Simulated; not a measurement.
# La3Tl (antiAuCu3): zero-pressure volume and bulk modulus with BLYP

One table from this session's results is given with a row withheld; the runs are named, their logs left out.

Method: DFT BLYP, scalar-relativistic, plane waves, PAW.

## The system as given

The structure is cubic, space group Pm-3m (No. 221). Conventional cell: a = 5.060 Å, b = 5.060 Å, c = 5.060 Å, α = 90.00°, β = 90.00°, γ = 90.00°. La (site symmetry 4/mmm) has 8 La at 3.58 Å and 4 Tl at 3.58 Å as nearest neighbours. Tl (site symmetry m-3m) has 12 La at 3.58 Å as nearest neighbours.

Coordinates:

```
La Tl
1.0
     5.06000    0.00000    0.00000
     0.00000    5.06000    0.00000
     0.00000    0.00000    5.06000
La Tl
3 1
Cartesian
  0.0000 2.5300 2.5300
  2.5300 2.5300 0.0000
  2.5300 0.0000 2.5300
  0.0000 0.0000 0.0000
```

At PBE, an earlier run found 0.42 GPa for this cell of 32.389 Å³/atom (6×6×6 mesh), metallic.

The first run:

input.yaml reads:

```yaml
crystal:
  lattice:
    - [5.0600023955, 0.0, 0.0]
    - [0.0, 5.0600023955, 0.0]
    - [0.0, 0.0, 5.0600023955]
  atoms:
    - { symbol: La, position: [0.0, 0.5, 0.5] }
    - { symbol: La, position: [0.5, 0.5, 0.0] }
    - { symbol: La, position: [0.5, 0.0, 0.5] }
    - { symbol: Tl, position: [0.0, 0.0, 0.0] }
basis:
  ecutwfc: 420
  ecutrho_ratio: 4
kpoints:
  mp_grid: { grid: [6, 6, 6] }
hamiltonian:
  xc: blyp
scf:
  occupations: { method: gaussian, width: 0.05 }
output:
  forces: true
  stress: true
  eigenvalues: true
```

Launch:

```sh
$ dft run input.yaml --threads 4 --pin off --max-ram 6144MiB --backend cpu --events-out ev --progress --plain --runs-dir out
```

Steps of the session up to this table: At the given cell; Stepping to 33.122 Å³/atom; Stepping to 35.234 Å³/atom; Volume × 0.98 of the new zero; Volume × 1.02 of the new zero; Volume × 0.96 of the new zero; Volume × 1.04 of the new zero.

One of the session's tables, all rows but one given; the rest of the session is left out.

It belongs to the step «Energy and pressure against volume». 

```
volume (Å³/atom)  energy (meV/atom)  pressure (GPa)
          33.825               6.02            1.48
          34.529                  ?               ?
          35.234               0.00           -0.02
          35.939               1.58           -0.65
          36.643               5.83           -1.22
```

Estimate the missing values for volume (Å³/atom) = 34.529.

Worked estimate for «energy (meV/atom)». A straight line through the neighbours (33.825, 6.02) and (35.234, 0.00) gives 6.02 + (0.00 − 6.02) × (34.529 − 33.825) / (35.234 − 33.825) = 3.01; a parabola fitted to 3 rows on both sides gives 1.48.

As computed: energy (meV/atom): 1.37; pressure (GPa): 0.69. In «energy (meV/atom)» the line misses by +1.64 and the parabola by +0.11.

Wall times with 4 atoms in the input, where recorded: BLYP single point (7 runs), 1.8 to 2.3 s each; PBE single point, 6.2 s. They ran on 4 threads of Intel Xeon Platinum 8259CL (Skylake/Cascade Lake). Each time covers all that its run computed. The hosts were shared with other jobs. The program was a development build.
